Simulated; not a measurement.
Input

```yaml
crystal:
  lattice:
    - [2.4068841926, 0.0, 0.0]
    - [-1.2034420963, 2.0844228548, 0.0]
    - [0.0, 0.0, 4.0058462179]
  atoms:
    - { symbol: C, position: [0.3333333333, 0.6666666667, 0.0627282291] }
    - { symbol: C, position: [0.6666666667, 0.3333333333, 0.5627282291] }
    - { symbol: C, position: [0.3333333333, 0.6666666667, 0.4372717709] }
    - { symbol: C, position: [0.6666666667, 0.3333333333, 0.9372717709] }
hamiltonian:
  xc: pbe
  pseudopotentials:
    kind: paw
    paw:
      C: "pseudopotentials/C.paw"
basis:
  ecutwfc: 420
  fft_grid_basis: typed
kpoints:
  mp_grid: { grid: [12, 12, 7], shift: [0, 0, 0] }
magnetization:
  spin_polarized: false
scf:
  occupations: { method: fermi_dirac, width: 0.05 }
  lower_state_search: "off"
output:
  stress: true
```

and its output:

```
Engine: dft, x86_64-unknown-linux-gnu
Pseudopotentials: kind: paw
Pseudopotential: C, paw, valence charge 4, recommended cutoff 420 eV (normal) 
Functional definition: PBE
  parameter kappa = 0.804
  parameter beta = 0.06672455060314922
  exchange = pbe_x(kappa = kappa, mu = beta*pi^2/3)
  correlation = pbe_c(beta = beta)
Crystal: 4 atoms, lattice volume = 20.097 Å³
Basis set: ecut = 420 eV, 379 PW (Γ)
Bands: 12, of which v1, the nominal top of the filled ones, is band 8 counted from 1 (7 counted from 0)
Symmetry: 24 space group operations
Space group: P63/mmc (ITA 194), of the structure as read, at distance tolerance 2.7e-5 Å
k-points: 76 of 1008
Non-local potential: C, projectors of the file, l = 0: 2, l = 1: 2, l = 2: 1
PAW form: soft (Blöchl's): semilocal exchange-correlation on the pseudo side does not see the compensation charge
PAW one-centre angular grid: C, 110 points (default); XC on 64 Gauss nodes
Initial density: superposition of atomic densities (neutral atoms: chi_scale 0, normalization atom), corrected by the library's trained network
Initial wavefunctions: pseudopotential atomic-orbital guess
Functional: x = pbe(κ = 0.804, μ = 0.2195149727645171), c = pbe(β = 0.06672455060314922)
SCF iter   1: F=—  HF=-1002.594311 eV  |F-HF|=—  |Δ(HF+E_count)|=         —  Δρ=9.48e-3  dr2=9.65e-3  ethr=1.77e-3  ⟨swp⟩=5.9  Hψ=5482  notcnv=0
SCF iter   2: F=—  HF=-1002.591214 eV  |F-HF|=—  |Δ(HF+E_count)|=   3.10e-3  Δρ=3.76e-3  dr2=1.26e-3  ethr=6.03e-5  ⟨swp⟩=1.8  Hψ=1776  notcnv=0
SCF iter   3: F=—  HF=-1002.590997 eV  |F-HF|=—  |Δ(HF+E_count)|=   2.17e-4  Δρ=4.42e-4  dr2=8.14e-6  ethr=7.86e-6  ⟨swp⟩=2.6  Hψ=1552  notcnv=0
SCF iter   4: F=—  HF=-1002.591005 eV  |F-HF|=—  |Δ(HF+E_count)|=   7.98e-6  Δρ=3.37e-5  dr2=1.80e-7  ethr=5.09e-8  ⟨swp⟩=2.3  Hψ=1512  notcnv=0
iter 5 did not close the SCF: its close was put off for the readings that it lacked (scf_convergence_deferred on its scf_iter line)
SCF iter   5: F=-1002.591005 eV  HF=-1002.591005 eV  |F-HF|=9.30e-10  |Δ(HF+E_count)|=   6.47e-8  Δρ=8.18e-6  dr2=1.01e-8  ethr=1.13e-9  ⟨swp⟩=2.1  Hψ=1524  notcnv=0
SCF iter   6: F=-1002.591005 eV  HF=-1002.591005 eV  |F-HF|=4.70e-11  |Δ(HF+E_count)|=  1.94e-10  Δρ=6.55e-7  dr2=2.95e-11  ethr=6.28e-11  ⟨swp⟩=1.3  Hψ=2901  notcnv=0
SCF 1 converged in 6 iterations: F = -1002.591005 eV  dr2 = 2.95e-11
SCF converged after 6 iterations
Free energy (F): -1002.591005 eV
Harris-Foulkes:  -1002.591005 eV  (|F-HF|=4.70e-11)
Internal energy: -1002.591005 eV  (E = F + TS)
E sigma→0 (E₀):  -1002.591005 eV
Fermi energy:    17.400065 eV
--- Per-component energies (eV) ---
  E_band       = 93.635797
  E_kinetic    = 386.742714
  E_local      = -229.148777  (includes V_loc(G=0)·N_el)
  E_nonlocal   = 110.154534
  E_hartree    = 51.166554
  E_xc         = -199.424223
  E_vxc        = -247.896550  (∫ρ·V_xc dr)
  E_paw        = -398.433421  (= ΣΔE_a)
  E_vpaw       = -28.549240  (= ΣTr[D̂ρ^β])
  E_aug_tail   = 0.000033  (compensation charges beyond the density's cutoff)
  E_ewald      = -723.648419
  E_smearing   = -0.000000  (= −TS)
  E_closure    = 0.000000  (closes the sum)
  Σ components = -1002.591005   (vs F -1002.591005, Δ=0.00e0)
--- Stress (GPa, compression-positive) ---
       69.604199      -0.000000       0.000000
        0.000000      69.604199       0.000000
        0.000000       0.000000      70.994763
  P = ⅓ Tr σ = 70.0677 GPa (700.677 kbar)
```

Launched by

```sh
dft run input.yaml --threads 1 --pin off --max-ram 3584MiB --backend cpu --events-out ev --progress --plain --runs-dir out
```

On 1 thread of Intel(R) Xeon(R) Platinum 8259CL CPU @ 2.50GHz (Skylake/Cascade Lake) (shared host) this took about 1.6 s of wall time and 1.6 s of CPU time.
